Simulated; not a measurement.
Relaxation: Li₂PdO₂

The input file (plane waves):

```yaml
crystal:
  lattice:
    - [0.0, 2.87248227, 0.0]
    - [3.67014832, 0.0, 0.0]
    - [1.83507366, 1.43624163, -4.70880214]
  atoms:
    - { symbol: Li, position: [0.2869, 0.7869, 0.4262] }
    - { symbol: Li, position: [0.7131, 0.2131, 0.5738] }
    - { symbol: Pd, position: [0.0, 0.5, 0.0] }
    - { symbol: O, position: [0.3577, 0.3577, 0.2846] }
    - { symbol: O, position: [0.6423, 0.6423, 0.7154] }
  symmetry: { tolerance: 0.0003 }
kpoints:
  mp_grid: { grid: [7, 7, 7], shift: [0, 0, 0] }
magnetization:
  spin_polarized: false
scf:
  occupations: { method: fermi_dirac }
  lower_state_search: "off"
hamiltonian:
  pseudopotentials: { kind: paw }
  xc: pbe
basis:
  ecutwfc: 420
  fft_grid_basis: typed
relax:
  max_steps: 60
  cell: { p_target: 0.0 }
  f_tol: 0.03
output:
  forces: true
  stress: true
  eigenvalues: true
  bader: true
  populations: true
  elf: true
  write_potential: true
  volumetric_format: npy
  dos:
    e_range: [-12, 8]
    de: 0.05
    projected: { site_lists: { Li: [Li], O: [O], Pd: [Pd] } }
checkpoint:
  read: saved_state
```

Run with:

```bash
dft run input.yaml --threads 2 --pin off --max-ram 3584MiB --backend cpu --events-out ev --progress --plain --runs-dir out
```

Origin of the cell: a known structure type with other elements, at an estimated volume, so it need not be a known compound.

The smearing width isn't typed, so it takes its default of 0.1 eV.

The saved state is a converged single point of the same cell.

Steps («new basis» is an SCF on plane waves selected anew at the same cell):

```json
{"step": "1", "ΔF (meV/atom)": "0.0", "max force component (eV/Å)": "2.057", "P (GPa)": "14.77", "volume (Å³)": "49.64", "SCF iterations": "6", "step was": "accepted"}
{"step": "2", "ΔF (meV/atom)": "-59.6", "max force component (eV/Å)": "0.592", "P (GPa)": "4.77", "volume (Å³)": "51.65", "SCF iterations": "6", "step was": "accepted"}
{"step": "3", "ΔF (meV/atom)": "-68.8", "max force component (eV/Å)": "0.173", "P (GPa)": "0.98", "volume (Å³)": "52.65", "SCF iterations": "6", "step was": "accepted"}
{"step": "4", "ΔF (meV/atom)": "-70.5", "max force component (eV/Å)": "0.071", "P (GPa)": "-0.07", "volume (Å³)": "52.90", "SCF iterations": "6", "step was": "accepted"}
{"step": "5", "ΔF (meV/atom)": "-71.0", "max force component (eV/Å)": "0.008", "P (GPa)": "0.05", "volume (Å³)": "52.84", "SCF iterations": "7", "step was": "accepted"}
{"step": "6", "ΔF (meV/atom)": "-71.0", "max force component (eV/Å)": "0.003", "P (GPa)": "0.00", "volume (Å³)": "52.86", "SCF iterations": "5", "step was": "accepted"}
{"step": "7", "ΔF (meV/atom)": "-74.5", "max force component (eV/Å)": "0.002", "P (GPa)": "0.49", "volume (Å³)": "52.86", "SCF iterations": "7", "step was": "new basis"}
{"step": "8", "ΔF (meV/atom)": "-74.3", "max force component (eV/Å)": "0.031", "P (GPa)": "-0.17", "volume (Å³)": "53.29", "SCF iterations": "5", "step was": "accepted"}
{"step": "9", "ΔF (meV/atom)": "-74.4", "max force component (eV/Å)": "0.002", "P (GPa)": "0.01", "volume (Å³)": "53.13", "SCF iterations": "5", "step was": "accepted"}
{"step": "10", "ΔF (meV/atom)": "-74.6", "max force component (eV/Å)": "0.002", "P (GPa)": "0.02", "volume (Å³)": "53.13", "SCF iterations": "6", "step was": "new basis"}
```

The starting structure.

Space group Immm (No. 71); the run's cell has a = 2.872 Å, b = 3.670 Å, c = 5.254 Å, α = 69.56°, β = 74.14°, γ = 90.00°. Shortest distances: Li–O 1.95 Å, O–Pd 1.96 Å, Li–Li 2.43 Å, O–O 2.68 Å, Li–Pd 2.70 Å, Pd–Pd 2.87 Å.

The relaxed structure.

Space group Immm (No. 71); the run's cell has a = 3.026 Å, b = 3.791 Å, c = 5.229 Å, α = 68.75°, β = 73.18°, γ = 90.00°. Shortest distances: Li–O 1.95 Å, O–Pd 2.06 Å, Li–Li 2.61 Å, O–O 2.79 Å, Li–Pd 2.79 Å, Pd–Pd 3.03 Å.

```yaml
crystal:
  lattice:
    - [0.00000, 3.02601, 0.00000]
    - [3.79066, 0.00000, 0.00000]
    - [1.89533, 1.51300, -4.63217]
  atoms:
    - { symbol: Li, position: [0.30154, 0.80154, 0.39691] }
    - { symbol: Li, position: [0.69846, 0.19846, 0.60309] }
    - { symbol: Pd, position: [0.00000, 0.50000, 0.00000] }
    - { symbol: O, position: [0.34969, 0.34969, 0.30063] }
    - { symbol: O, position: [0.65031, 0.65031, 0.69937] }
```

```yaml
Free_energy_lowered_by: 74.6 meV/atom
Volume_change: 7.03 %
Final_pressure: 0.02 GPa
Relaxation_steps_listed: 10
Formation_energy_elements_under_the_same_functional_gases_as_molecules_uncorrected: -1.365 eV/atom
```

Caveats: the relaxation held the start's symmetry, so the end may be a saddle point.

It ran for 36 s on 2 threads of Intel(R) Xeon(R) 6975P-C (Granite Rapids), with other jobs on the host, peak memory 0.54 GiB, from a saved density.
